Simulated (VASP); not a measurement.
# Te2Pt in VASP: further runs

The runs below take Te2Pt through single point, with PBE+D3(BJ).

Program: VASP 6.6.1. These are calculated values, not measurements. Logs are shortened: lines on timing, memory, paths and dates and some standing lists are left out, and cuts for length are marked.

## Step 1: Starting point

The cell holds a slab with vacuum, 3 atoms: a = 3.814 Å, b = 3.814 Å, c = 32.000 Å, α = 90.00°, β = 90.00°, γ = 120.00°.

The cell was built by a generator and needn't be a form met in nature.

## Step 2: Single point, PBE+D3(BJ)

Contents of INCAR:

```
PREC = Accurate ; ENCUT = 520
EDIFF = 1E-7 ; ISMEAR = 0
SIGMA = 0.02 ; LREAL = F
LASPH = T ; NELM = 60
ALGO = Fast ; ISIF = 2
LWAVE = F ; LCHARG = T
LDIPOL = T ; IDIPOL = 3
DIPOL = 0.5 0.5 0.500 ; GGA = PE
IVDW = 12 ; LELF = T
LVHAR = T ; LVACPOTAV = T
NBANDS = 18
```

Contents of KPOINTS:

```
Automatic mesh
0
Gamma
  9 9 1
```

Contents of POSCAR:

```
Te2Pt
1.0
    3.8140000000      0.0000000000      0.0000000000
   -1.9070000000      3.3030208900      0.0000000000
    0.0000000000      0.0000000000     32.0000000000
Pt Te
1 2
Direct
    0.0000000000      0.0000000000      0.5000000000
    0.3333333333      0.6666666667      0.5405781250
    0.6666666667      0.3333333333      0.4594218750
```

Potentials or basis: VASP PAW PBE potentials, release 64 (Pt, Te).

Started as:

```sh
$ cat potpaw_PBE.64/Pt/POTCAR potpaw_PBE.64/Te/POTCAR > POTCAR
$ mpirun -np 1 vasp_std > vasp.out
```

OUTCAR:

```text
PREC = Accurate
   ENCUT = 520
   EDIFF = 1E-7
   ISMEAR = 0
   LREAL = F
   LASPH = T
   NELM = 60
   ISIF = 2
   GGA = PE
   IVDW = 12
 IVDW          = 12

 ion  position               nearest neighbor table
   1  0.000  0.000  0.500-   2 2.56   3 2.56   2 2.56   3 2.56   3 2.56   2 2.56
   2  0.333  0.667  0.541-   1 2.56   1 2.56   1 2.56   3 3.40   3 3.40   3 3.40
   3  0.667  0.333  0.459-   1 2.56   1 2.56   1 2.56   2 3.40   2 3.40   2 3.40

  LATTYP: Found a hexagonal cell.
 ALAT       =     3.8140000000
 C/A-ratio  =     8.3901415836

  Lattice vectors:

 A1 = (   3.8140000000,   0.0000000000,   0.0000000000)
 A2 = (  -1.9070000000,   3.3030208900,   0.0000000000)
 A3 = (   0.0000000000,   0.0000000000,  32.0000000000)

Analysis of symmetry for initial positions (statically):
=====================================================================
 Subroutine PRICEL returns:
 Original cell was already a primitive cell.

 Routine SETGRP: Setting up the symmetry group for a
 hexagonal supercell.

 Subroutine GETGRP returns: Found 12 space group operations
 (whereof 12 operations were pure point group operations)
 out of a pool of 24 trial point group operations.

The static configuration has the point symmetry D_3d.

Analysis of symmetry for dynamics (positions and initial velocities):
=====================================================================
 Subroutine PRICEL returns:
 Original cell was already a primitive cell.

 Routine SETGRP: Setting up the symmetry group for a
 hexagonal supercell.

 Subroutine GETGRP returns: Found 12 space group operations
 (whereof 12 operations were pure point group operations)
 out of a pool of 24 trial point group operations.

The dynamic configuration has the point symmetry D_3d.

 Subroutine INISYM returns: Found 12 space group operations
 (whereof 12 operations are pure point group operations),
 and found     1 'primitive' translations

----------------------------------------------------------------------------------------

                                     Primitive cell

  volume of cell :     403.1271

  direct lattice vectors                    reciprocal lattice vectors
     3.814000000  0.000000000  0.000000000     0.262191924  0.151376578  0.000000000
    -1.907000000  3.303020890  0.000000000     0.000000000  0.302753156  0.000000000
     0.000000000  0.000000000 32.000000000     0.000000000  0.000000000  0.031250000

  length of vectors
     3.814000000  3.814000000 32.000000000     0.302753156  0.302753156  0.031250000

  position of ions in fractional coordinates (direct lattice)
     0.000000000  0.000000000  0.500000000
     0.333333333  0.666666667  0.540578125
     0.666666667  0.333333333  0.459421875

  ion indices of the primitive-cell ions
   primitive index   ion index
                 1           1
                 2           2
                 3           3

----------------------------------------------------------------------------------------

 KPOINTS: Automatic mesh

Automatic generation of k-mesh.
 Grid dimensions read from file:
 generate k-points for:    9    9    1

 Generating k-lattice:

  Cartesian coordinates                     Fractional coordinates (reciprocal lattice)
     0.029132436  0.016819620  0.000000000     0.111111111  0.000000000  0.000000000
     0.000000000  0.033639240  0.000000000     0.000000000  0.111111111  0.000000000
     0.000000000  0.000000000  0.031250000     0.000000000  0.000000000  1.000000000

  Length of vectors
     0.033639240  0.033639240  0.031250000

  Shift w.r.t. Gamma in fractional coordinates (k-lattice)
     0.000000000  0.000000000  0.000000000

 Subroutine IBZKPT returns following result:
 ===========================================

 Found     12 irreducible k-points:

 Following reciprocal coordinates:
            Coordinates               Weight
  0.000000  0.000000  0.000000      1.000000
  0.111111  0.000000  0.000000      6.000000
  0.222222  0.000000  0.000000      6.000000
  0.333333  0.000000  0.000000      6.000000
  0.444444  0.000000  0.000000      6.000000
  0.111111  0.111111  0.000000      6.000000
  0.222222  0.111111  0.000000     12.000000
  0.333333  0.111111  0.000000     12.000000
  0.444444  0.111111  0.000000      6.000000
  0.222222  0.222222  0.000000      6.000000
  0.333333  0.222222  0.000000     12.000000
  0.333333  0.333333  0.000000      2.000000
   k-points           NKPTS =     12   k-points in BZ     NKDIM =     12   number of bands    NBANDS=     18
   number of dos      NEDOS =    301   number of ions     NIONS =      3
   total plane-waves  NPLWV = 188160
   dimension x,y,z NGX =    28 NGY =   28 NGZ =  240
   dimension x,y,z NGXF=    56 NGYF=   56 NGZF=  480
   ions per type =               1   2
   NGX,Y,Z   is equivalent  to a cutoff of  12.20, 12.20, 12.47 a.u.
   NGXF,Y,Z  is equivalent  to a cutoff of  24.41, 24.41, 24.94 a.u.
 SYSTEM =  unknown system
   PREC   = accura    normal or accurate (medium, high low for compatibility)
   ISTART =      0    job   : 0-new  1-cont  2-samecut
   ICHARG =      2    charge: 1-file 2-atom 10-const
   ISPIN  =      1    spin polarized calculation?
   LNONCOLLINEAR =      F non collinear calculations
   LSORBIT =      F    spin-orbit coupling
   LASPH  =      T    aspherical Exc in radial PAW
   ENCUT  =  520.0 eV  38.22 Ry    6.18 a.u.   7.09  7.09 59.50*2*pi/ulx,y,z
   NELM   =     60;   NELMIN=  2; NELMDL= -5     # of ELM steps
   EDIFF  = 0.1E-06   stopping-criterion for ELM
   LREAL  =      F    real-space projection
   EDIFFG = 0.1E-05   stopping-criterion for IOM
   NSW    =      0    number of steps for IOM
   IBRION =     -1    ionic relax: 0-MD 1-quasi-New 2-CG
   NFREE  =      0    steps in history (QN), initial steepest desc. (CG)
   ISIF   =      2    stress and relaxation
   ISYM   =      2    0-nonsym 1-usesym 2-fastsym
   POTIM  = 0.5000    time-step for ionic-motion
   TEBEG  =    0.0;   TEEND  =   0.0 temperature during run
   PSTRESS=    0.0 pullay stress
   NELECT =      22.0000    total number of electrons
   NUPDOWN=      -1.0000    fix difference up-down
   EMIN   =  10.00;   EMAX   =-10.00  energy-range for DOS
   EFERMI =   0.00;   METHOD = LEGACY
   ISMEAR =     0;   SIGMA  =   0.02  broadening in eV -4-tet -1-fermi 0-gaus
   EFERMI_NEDOS =   21; number of points for ismear=-14 and -15
   IALGO  =     68    algorithm
   IMIX   =      4    mixing-type and parameters
     AMIX     =   0.40;   BMIX     =  1.00
     AMIX_MAG =   1.60;   BMIX_MAG =  1.00
  volume/ion in A,a.u.               =     134.38       906.81
  Fermi-wavevector in a.u.,A,eV,Ry     =   0.620967  1.173457  5.246404  0.385600
  Thomas-Fermi vector in A             =   1.680305
   LORBIT       =      0    0 simple, 1 ext, 2 COOP (PROOUT), +10 PAW based schemes
   GGA     = PE    functional components
   LHFCALC =     F    Hartree Fock is set to
   AEXX    =    0.0000 exact exchange contribution
   IVDW    =    12    specifies the selected vdW correction
   LEPSILON=     F    determine dielectric tensor
   LRPA    =     F    only Hartree local field effects (RPA)
 non-spin polarized calculation
 RMM-DIIS sequential band-by-band and
 Gauss-broadening in eV      SIGMA  =   0.02
  energy-cutoff  :      520.00
  volume of cell :      403.13
 maximum number of plane-waves:     10911
   NGX = 15   NGY = 15   NGZ =119

 number of electron      22.0000003 magnetization

 dipolmoment           0.000000      0.000000      0.000000 electrons x Angstroem

 Free energy of the ion-electron system (eV)
  ---------------------------------------------------
  ext. energy  EPLUGINS =         0.00000000
  ---------------------------------------------------
  free energy    TOTEN  =       -12.73365479 eV

  energy without entropy =      -12.73365479  energy(sigma->0) =      -12.73365479

 E-fermi :  -2.0944     XC(G=0):  -2.2859

 val. band max:       -2.2019178902   @ k =   0.0000   0.0000   0.0000
 cond. band min:      -1.4446301622   @ k =   0.2222   0.2222   0.0000
 fundamental gap:      0.7572877280
 Fermi energy:        -2.0943921605

 k-point     1 :       0.0000    0.0000    0.0000
  band No.  band energies     occupation
      1     -16.5002      2.00000
      2     -13.6240      2.00000
      3      -8.5748      2.00000
      4      -8.5748      2.00000
      5      -8.3457      2.00000
      6      -6.5032      2.00000
[... 10 lines left out ...]
     17       2.4117      0.00000
     18       2.8289      0.00000

 k-point     2 :       0.1111    0.0000    0.0000
  band No.  band energies     occupation
      1     -16.3303      2.00000
      2     -13.6397      2.00000
      3      -8.6054      2.00000
      4      -8.4871      2.00000
      5      -8.2132      2.00000
      6      -6.6296      2.00000
[... 10 lines left out ...]
     17       2.6138      0.00000
     18       2.9825      0.00000

 k-point     3 :       0.2222    0.0000    0.0000
  band No.  band energies     occupation
      1     -15.8448      2.00000
      2     -13.6928      2.00000
      3      -8.6272      2.00000
      4      -8.2702      2.00000
      5      -7.8531      2.00000
      6      -7.0977      2.00000
[... 10 lines left out ...]
     17       3.1033      0.00000
     18       3.3119      0.00000

 k-point     4 :       0.3333    0.0000    0.0000
  band No.  band energies     occupation
      1     -15.1361      2.00000
      2     -13.7887      2.00000
      3      -8.8402      2.00000
      4      -8.0775      2.00000
      5      -7.7758      2.00000
      6      -7.2631      2.00000
[... 123 lines left out ...]
      4      -8.4698      2.00000
      5      -7.6802      2.00000
      6      -7.0981      2.00000
[... 10 lines left out ...]
     17       4.4590      0.00000
     18       4.4598      0.00000

 k-point    11 :       0.3333    0.2222    0.0000
  band No.  band energies     occupation
      1     -14.1872      2.00000
      2     -13.9182      2.00000
      3      -9.1460      2.00000
      4      -8.3625      2.00000
      5      -7.8685      2.00000
      6      -6.8455      2.00000
[... 10 lines left out ...]
     17       4.9578      0.00000
     18       5.1792      0.00000

 k-point    12 :       0.3333    0.3333    0.0000
  band No.  band energies     occupation
      1     -13.9531      2.00000
      2     -13.9531      2.00000
      3      -8.9384      2.00000
      4      -8.4362      2.00000
      5      -8.4362      2.00000
      6      -6.6322      2.00000
[... 10 lines left out ...]
     17       5.0316      0.00000
     18       5.4962      0.00000

------------------------ aborting loop because EDIFF is reached ----------------------------------------

 Edisp (eV)   -1.14748

 E8    (eV) :    -0.5599

  FORCE on cell =-STRESS in cart. coord.  units (eV):
  Direction    XX          YY          ZZ          XY          YZ          ZX
  --------------------------------------------------------------------------------------
  -------------------------------------------------------------------------------------
  Total       9.50995     9.50995     7.23891     0.00000     0.00000     0.00000
  in kB      37.79610    37.79610    28.77013     0.00000     0.00000     0.00000
  external pressure =       34.79 kB  Pullay stress =        0.00 kB

 VOLUME and BASIS-vectors are now :
 -----------------------------------------------------------------------------
  energy-cutoff  :      520.00
  volume of cell :      403.13
      direct lattice vectors                 reciprocal lattice vectors
     3.814000000  0.000000000  0.000000000     0.262191924  0.151376578  0.000000000
    -1.907000000  3.303020890  0.000000000     0.000000000  0.302753156  0.000000000
     0.000000000  0.000000000 32.000000000     0.000000000  0.000000000  0.031250000

 POSITION                                       TOTAL-FORCE (eV/Angst)
 -----------------------------------------------------------------------------------
      0.00000      0.00000     16.00000         0.000000      0.000000      0.000000
     -0.00000      2.20201     17.29850         0.000000     -0.000000      2.794823
      1.90700      1.10101     14.70150        -0.000000      0.000000     -2.794823
 -----------------------------------------------------------------------------------
    total drift:                                0.000000     -0.000000      0.000000

  FREE ENERGIE OF THE ION-ELECTRON SYSTEM (eV)
  ---------------------------------------------------
  free  energy   TOTEN  =       -13.8811355290 eV

  energy  without entropy=      -13.8811355290  energy(sigma->0) =      -13.88113553

 vacuum level on the upper side and lower side of the slab         2.394         2.394
```

Wall time 71 s (1 thread of AMD EPYC 9R45 (Zen 5), shared host); peak memory 0.47 GiB.

What came out:

| Property | Result |
| --- | --- |
| Free energy | -13.8811 eV |
| Largest force | 2.795 eV/Å |
| Band gap on the k mesh | 0.76 eV, indirect (least direct gap 1.20 eV) |
| Dispersion energy per atom | -0.382 eV |
| Ionisation potential of the upper face | 4.60 eV |

Forces in eV/Å, atoms in the order of the input:
```
Pt   0.000  0.000  0.000
Te   0.000  0.000  2.795
Te   0.000  0.000 -2.795
```

Caveat: spin-orbit coupling is left out, which moves the levels of the heavy elements. As with any semilocal functional, this PBE gap is likely too small.

(Part 1 of 2 ends here.)
